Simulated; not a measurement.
# Settings compared: FeSb

Run with:

```bash
dft run input.yaml --threads 1 --pin off --max-ram 2560MiB --backend cpu --events-out ev --progress --plain --runs-dir out
```

input.yaml:

```yaml
crystal:
  lattice:
    - [2.75989726, 2.75989726, 0.0]
    - [-2.75989726, 2.75989726, 0.0]
    - [0.0, 0.0, 5.51979452]
  atoms:
    - { symbol: Fe, position: [0.0, 0.0, 0.0], spin: 3.1 }
    - { symbol: Fe, position: [0.5, 0.5, 0.5], spin: -3.1 }
    - { symbol: Sb, position: [0.0, 0.0, 0.5] }
    - { symbol: Sb, position: [0.5, 0.5, 0.0] }
kpoints:
  mp_grid: { grid: [5, 5, 3], shift: [0, 0, 0] }
magnetization:
  spin_polarized: true
scf:
  occupations: { method: fermi_dirac }
hamiltonian:
  pseudopotentials: { kind: paw }
  xc: pbe
  hubbard:
    projectors: all-electron-ortho-atomic
    sites: [{ species: Fe, l: d, u_eff: 4.64 }]
basis:
  ecutwfc: 420
output:
  forces: true
  stress: true
  eigenvalues: true
  write_density: true
  write_potential: true
  elf: true
  volumetric_format: npy
```

Origin of the cell: a known structure type with other elements, at an estimated volume, so it need not be a known compound.

The smearing width isn't typed, so it takes its default of 0.1 eV.

Output of this run (shortened):

```
SCF iter   1: F=—  HF=-21921.953308 eV  Δρ=2.96e-2  dr2=2.88e0  dr2_m=9.77e-2  M=0.000 μB ∫|m|=6.273 μB
SCF iter   2: F=—  HF=-21922.090144 eV  Δρ=2.58e-2  dr2=2.71e-1  dr2_m=3.68e-1  M=0.000 μB ∫|m|=7.076 μB  defer=24
SCF iter   3: F=—  HF=-21922.114657 eV  Δρ=9.63e-3  dr2=8.97e-2  dr2_m=6.29e-3  M=-0.000 μB ∫|m|=7.103 μB  defer=24
SCF iter   4: F=—  HF=-21922.393661 eV  Δρ=6.00e-3  dr2=5.58e-2  dr2_m=5.53e-3  M=0.002 μB ∫|m|=7.059 μB  defer=18
SCF iter   5: F=—  HF=-21922.590407 eV  Δρ=6.01e-3  dr2=3.21e-2  dr2_m=9.22e-3  M=-0.002 μB ∫|m|=7.069 μB  defer=18
[… 15 lines left out …]
SCF iter  21: F=-21923.371300 eV  HF=-21923.371300 eV  Δρ=7.24e-6  dr2=8.13e-8  dr2_m=5.54e-9  M=0.000 μB ∫|m|=6.289 μB
SCF iter  22: F=-21923.371300 eV  HF=-21923.371300 eV  Δρ=4.95e-6  dr2=4.03e-8  dr2_m=2.42e-9  M=0.000 μB ∫|m|=6.289 μB
SCF iter  23: F=-21923.371299 eV  HF=-21923.371300 eV  Δρ=2.92e-5  dr2=1.89e-6  dr2_m=3.70e-8  M=-0.000 μB ∫|m|=6.288 μB  κ⁻¹=1.0e0(r=1)
SCF iter  24: F=-21923.371300 eV  HF=-21923.371300 eV  Δρ=8.66e-6  dr2=2.08e-7  dr2_m=5.82e-9  M=0.000 μB ∫|m|=6.289 μB  κ⁻¹=2.3e-2(r=2)
SCF iter  25: F=-21923.371300 eV  HF=-21923.371300 eV  Δρ=9.03e-7  dr2=1.91e-9  dr2_m=1.08e-10  M=0.000 μB ∫|m|=6.289 μB
an SCF along what the orbitals of the run's state read of its open shells (or to have them read: on a GPU, or by another smearing), with 14 of the crystal's symmetry operations given up (38 k […]
SCF converged after 2 iterations
Stability not told: the SCF's own minimisation came to no verdict on its close; the lowest value that the minimisation read is 3.3e-2 (residual 5.4e-3): no lower mode is shown, and none is ruled out
Magnetization: 0.0003 μB (31.0002 up, 30.9998 down)
Absolute magnetization: 6.8916 μB (∫|ρ↑−ρ↓|, with the PAW one-centre terms)
Spin contamination: 3.4436 ħ² per cell (⟨S²⟩ above its minimum at these occupations)
Per-site moments (μB) at R_I (Å): [(3.140780, 1.138458), (-3.140437, 1.138458), (-0.018747, 1.138458), (0.018736, 1.138458)]
Free energy (F): -21924.362528 eV
Harris-Foulkes:  -21924.362528 eV  (|F-HF|=2.18e-10)
Internal energy: -21924.313992 eV  (E = F + TS)
E sigma→0 (E₀):  -21924.338260 eV
Entropy (-TS):   -0.048536 eV (-12.134 meV/atom)
Fermi energy:    12.214261 eV
--- Per-component energies (eV) ---
  E_band       = -921.738586
  E_kinetic    = 1105.941805
  E_local      = -8301.642059  (includes V_loc(G=0)·N_el)
  E_nonlocal   = 1185.069735
  E_hartree    = 3606.351655
  E_xc         = -507.448781
  E_vxc        = -489.136122  (∫ρ·V_xc dr)
  E_hubbard    = 2.651549  (on-site DFT+U / exact-exchange correction)
  E_vhub       = -25.252268  (the Hubbard potential's part of the band-sum identity)
  E_paw        = -11897.609516  (= ΣΔE_a)
  E_vpaw       = -1609.423215  (= ΣTr[D̂ρ^β])
  E_aug_tail   = 0.001625  (compensation charges beyond the density's cutoff)
  E_ewald      = -7117.630005
  E_smearing   = -0.048536  (= −TS)
[… 3 lines left out …]
  atom   1  Fe     0.000000     0.000000     0.000000
  atom   2  Fe     0.000000     0.000000     0.000000
  atom   3  Sb     0.000000     0.000000     0.000000
  atom   4  Sb     0.000000     0.000000     0.000000
  max |Σ_I F_I| component: 0.00e0 eV/Å
--- Stress (GPa, compression-positive) ---
        4.094242       0.000074       0.000002
        0.000061       4.094239       0.000002
        0.000002       0.000002       5.043503
  P = ⅓ Tr σ = 4.4107 GPa (44.107 kbar)
Occupation matrices written to <dir>
```

The same input was run again with these changes:

1. `scf.occupations.method` fermi_dirac → cold; `scf.occupations.width` default → 0.005
2. `basis.ecutwfc` 420 → "300 eV"
3. `scf.mixing.algorithm` default → anderson; `scf.mixing.beta` default → 0.7; `scf.occupations.method` fermi_dirac → gaussian; `scf.occupations.width` default → 0.15
4. `magnetization` { spin_polarized: true } → { spin_polarized: true, spin_orbit: true }; `hamiltonian.pseudopotentials` { kind: paw } → { kind: nc }; `scf.max_iter` default → 100; typed moments: Fe1 3.1, Fe2 -3.1

| run | end | SCF iterations | P (GPa) | max force component (eV/Å) | moment (μB) | ΔE(σ→0) (meV/atom) |
| --- | --- | --- | --- | --- | --- | --- |
| base | converged | 54 | 4.41 | 0.000 | 0.00 | 0 |
| 1 | converged | 25 | 6.49 | 0.000 | 0.03 | 31.93 |
| 2 | converged | 49 | 4.77 | 0.000 | 0.00 | 210.08 |
| 3 | converged | 58 | 4.39 | 0.000 | 0.11 | -0.22 |
| 4 | input refused | 0 | – | – | – | – |

Energies are compared only where functional, datasets, charge and starting cell are the same.

Not properties of the system: run 2 (too coarse or loose: `basis.ecutwfc` = "300 eV").

Caveats of the base run: no spin-orbit coupling, though heavy elements are present; one start, so the magnetic state may not be the lowest; the k mesh is coarse if the cell is a metal.

Run 2: the cutoff lies below the datasets' advice.

The base run took 7.7 min on 1 thread of Arm Neoverse V1, with other jobs on the host, peak memory 1.1 GiB, from the program's own first density.
